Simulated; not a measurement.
# Band table of Sc2C

```xyz
3
Lattice="3.3253 0.0000 0.0000 -1.6627 2.8798 0.0000 0.0000 0.0000 5.6754" Properties=species:S:1:pos:R:3 pbc="T T T"
Sc    1.6627    0.9599    4.0655
Sc    0.0000    1.9199    1.6098
C     0.0000    0.0000    2.8377
```

The base volume is that of a database entry, with shape and atoms relaxed on PAW files at held volume, so it needn't be at zero pressure; the structure needn't be the stable phase, at rest or compressed.

Level of theory: DFT with PBE, scalar-relativistic, in the program; a Γ-centred 12×12×7 k mesh, Fermi–Dirac smearing of 0.05 eV, no spin polarisation. PAW: frozen-core files, cutoff 420 eV.

This run: the series' base cell.

Path points, in fractions of the reciprocal vectors: Γ (0.000, 0.000, 0.000), M (0.500, 0.000, 0.000), K (0.333, 0.333, 0.000), A (0.000, 0.000, 0.500), L (0.500, 0.000, 0.500), H (0.333, 0.333, 0.500). Levels in eV from the Fermi level; bands 9 to 15, counted from the lowest band of the run. The gap is zero, the pressure -0.12 GPa.

```
# k(1/Å) point b9 b10 b11 b12 b13 b14 b15
0.000 Γ -10.05 -3.73 -2.21 -1.38 -1.38 1.78 1.90
0.182 - -9.98 -3.61 -2.37 -1.37 -1.31 1.66 1.83
0.364 - -9.78 -3.26 -2.69 -1.35 -1.19 1.11 1.75
0.545 - -9.50 -3.10 -2.71 -1.36 -1.03 0.53 1.34
0.727 - -9.23 -3.38 -2.24 -1.40 -0.81 0.10 0.99
0.909 - -9.03 -3.58 -1.94 -1.45 -0.55 -0.10 0.74
1.091 M -8.96 -3.64 -1.85 -1.47 -0.47 -0.05 0.59
1.196 - -8.95 -3.61 -1.84 -1.53 -0.42 -0.04 0.58
1.301 - -8.93 -3.51 -1.81 -1.71 -0.29 -0.01 0.52
1.406 - -8.91 -3.35 -1.95 -1.78 -0.16 0.07 0.45
1.511 - -8.88 -3.15 -2.21 -1.74 -0.07 0.19 0.38
1.616 - -8.86 -2.93 -2.46 -1.71 0.01 0.27 0.33
1.721 K -8.85 -2.70 -2.70 -1.69 0.05 0.30 0.30
1.931 - -8.90 -3.06 -2.27 -1.76 -0.20 0.23 0.49
2.141 - -9.08 -3.20 -2.02 -1.88 -0.61 0.17 0.86
2.351 - -9.37 -3.09 -2.52 -1.57 -0.92 0.41 1.30
2.560 - -9.70 -3.11 -2.78 -1.40 -1.13 0.97 1.67
2.770 - -9.95 -3.57 -2.41 -1.37 -1.29 1.61 1.80
2.980 Γ -10.05 -3.73 -2.21 -1.38 -1.38 1.78 1.90
3.073 - -10.04 -3.81 -2.11 -1.38 -1.38 1.74 1.88
3.165 - -10.03 -3.99 -1.86 -1.39 -1.39 1.65 1.85
3.257 - -10.00 -4.18 -1.55 -1.40 -1.40 1.51 1.80
3.349 - -9.97 -4.35 -1.41 -1.41 -1.25 1.35 1.76
3.442 - -9.96 -4.46 -1.42 -1.42 -1.02 1.20 1.73
3.534 A -9.95 -4.50 -1.42 -1.42 -0.93 1.14 1.72
3.716 - -9.88 -4.36 -1.62 -1.40 -0.91 1.17 1.54
3.898 - -9.71 -3.98 -2.08 -1.37 -0.86 1.05 1.24
4.079 - -9.46 -3.46 -2.53 -1.36 -0.77 0.56 1.21
4.261 - -9.22 -3.31 -2.48 -1.37 -0.64 0.18 1.10
4.443 - -9.03 -3.51 -2.10 -1.39 -0.35 -0.01 0.82
4.625 L -8.97 -3.59 -1.97 -1.40 -0.21 0.16 0.47
4.730 - -8.96 -3.56 -1.96 -1.50 -0.16 0.18 0.56
4.835 - -8.94 -3.46 -1.96 -1.72 -0.05 0.24 0.78
4.940 - -8.91 -3.31 -2.00 -1.94 0.09 0.33 1.08
5.045 - -8.88 -3.13 -2.27 -1.93 0.25 0.45 1.41
5.150 - -8.85 -2.93 -2.53 -1.92 0.39 0.56 1.21
5.255 H -8.84 -2.74 -2.74 -1.91 0.53 0.53 1.11
5.465 - -8.90 -2.99 -2.43 -1.95 0.10 0.79 1.15
5.675 - -9.07 -2.98 -2.51 -1.93 -0.24 0.82 1.04
5.884 - -9.34 -3.12 -2.70 -1.71 -0.43 0.62 1.14
6.094 - -9.64 -3.82 -2.20 -1.50 -0.72 0.97 1.19
6.304 - -9.86 -4.32 -1.67 -1.41 -0.90 1.18 1.49
6.514 A -9.95 -4.50 -1.42 -1.42 -0.93 1.14 1.72
```

Run time: the run behind this (3 atoms in its input) took 4.1 s (wall time) on one thread of Intel Xeon 6975P-C (Granite Rapids), with a peak memory of 0.45 GiB. Launch command: `dft run input.yaml --threads 1 --pin off --max-ram 3072MiB --backend cpu --events-out ev --progress --plain --runs-dir out`. The host was shared with other jobs. The program was a development build.
